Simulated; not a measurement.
This log comes from an electronic-structure code, run on BaO built on the rocksalt prototype. The cell was relaxed with r2SCAN and then strained (xy shear, engineering strain (angle) +4.11 %), with the atoms relaxed again with r2SCAN; k points keep the names of the unstrained zone.

Structure:
```
Ba O
1.0
     0.05696    2.77194    2.77194
     2.77194    0.05696    2.77194
     2.82891    2.82891    0.00000
Ba O
1 1
Direct
  0.00000 0.00000 0.00000
  0.50000 0.50000 0.50000
```

The output, standing remarks left out:
```
scf.n_extra_bands = 4 over 8 filled bands (N_el = 16.0): the run solves 12 bands
Crystal: 2 atoms, lattice volume = 42.579 Å³
Basis set: ecut = 420 eV, 857 PW (Γ)
Symmetry: 8 space group operations
Space group: Immm (ITA 71)
k-points: 95 of 512
preconditioner: auto → none  [insulator: Δε(μ)=2.030 eV  σ=0.020 eV  ℏωp=21.3 eV]
SCF converged after 8 iterations
Free energy (F): -6519.535854 eV
Fermi energy:    9.579771 eV
--- Per-component energies (eV) ---
  E_band       = -15.210910
  E_kinetic    = 344.928560
  E_local      = -562.768173
  E_nonlocal   = 105.023676
  E_hartree    = 200.485390
  E_xc         = -243.978597
  E_vxc        = -232.520338
  E_paw        = -5383.402839
  E_vpaw       = -70.845799
  E_ewald      = -979.826249
--- Forces (eV/Å), atoms counted from 1 ---
  atom   1  Ba      0.00000      0.00000      0.00000
  atom   2  O       0.00000      0.00000      0.00000
--- Stress (GPa, compression-positive) ---
        1.150611      -1.448912       0.000000
       -1.448912       1.150611       0.000000
        0.000000       0.000000       1.074129
  P = ⅓ Tr σ = 1.1251 GPa (11.251 kbar)
--- Band table (eV; the first three rows and the last of 95) ---
  k-point 0: bands = […, -1.8166, -1.7885, -1.7502, 8.1003, 8.1139, 8.1407, 12.1338, 13.0642, 13.2922, 13.5517]
  k-point 1: bands = […, -1.8328, -1.8098, -1.7694, 7.8016, 7.9324, 7.9815, 12.6917, 13.0439, 13.4729, 13.8020]
  k-point 2: bands = […, -1.9004, -1.8283, -1.8148, 7.2321, 7.5502, 7.6363, 12.8938, 14.0892, 14.3212, 14.4867]
  k-point 94: bands = […, -3.2573, -2.4317, -2.2950, 8.3392, 8.3515, 8.5567, 10.6041, 14.5679, 16.9678, 17.5090]
```

Levels at the listed points, from bands.tsv (eV from the Fermi energy, bands near the gap, counted from 0):
```tsv
# k_distance	band_3	band_4	band_5	band_6	band_7	band_8	band_9	band_10	band_11
# fermi_ev = 9.579771
# [0, 0, 0] at k_distance = 0.000000
# [0.5, 0, 0.5] at k_distance = 1.134072
# [0.625, 0.25, 0.625] at k_distance = 1.534900
# [0.375, 0.375, 0.75] at k_distance = 2.238749
# [0.5, 0.5, 0.5] at k_distance = 2.928157
# [0.5, 0.25, 0.75] at k_distance = 3.729813
# levels_relative_to = fermi_ev
0.000	-11.368	-11.330	-1.479	-1.466	-1.439	2.554	3.484	3.712	3.972
1.134	-11.944	-11.940	-1.247	-1.238	-1.027	1.023	4.966	7.404	7.864
1.535	-11.825	-11.784	-1.966	-1.784	-1.174	2.388	5.364	5.979	7.138
2.239	-11.808	-11.732	-1.946	-1.720	-1.175	2.249	5.461	5.947	7.191
2.928	-11.457	-11.428	-2.972	-2.492	-2.364	3.877	5.897	6.294	6.295
3.730	-12.419	-11.444	-2.361	-1.236	-1.236	3.510	3.522	5.852	8.256
```
In order the rows are Γ, X, U, K, L, W.

Q: What input produced it? Give the YAML.

A:
```yaml
crystal:
  # lattice and atoms as above
kpoints:
  mp_grid: { grid: [8, 8, 8] }
  band_path:
    path:
      - [0.0, 0.0, 0.0]
      - [0.5, 0.0, 0.5]
      - [0.625, 0.25, 0.625]
      - [0.375, 0.375, 0.75]
      - [0.5, 0.5, 0.5]
      - [0.5, 0.25, 0.75]
    npoints: 1
hamiltonian:
  xc: pbe
scf:
  occupations: { method: fermi_dirac, width: 0.02 }
  n_extra_bands: 4
output:
  forces: true
  stress: true
  eigenvalues: true
```
There is no exchange loop, so no exact exchange. A single point prints forces and stress when the output block asks for them. The lines shown narrow the functional down without fixing it; this is the one that was run. Keys that aren't typed take their defaults; thresholds and the kind of smearing can't be read off these lines.

Run as `dft run input.yaml --threads 4 --pin off --max-ram 3686MiB --backend cpu --events-out ev --progress --plain --runs-dir out`.

Calculated for a static, non-magnetic cell.

Spin-orbit coupling is left out.

Cost: the PBE single point behind this (2 atoms in its input) took 2.8 s (wall time) on 4 threads (processor not recorded). The program was a development build.
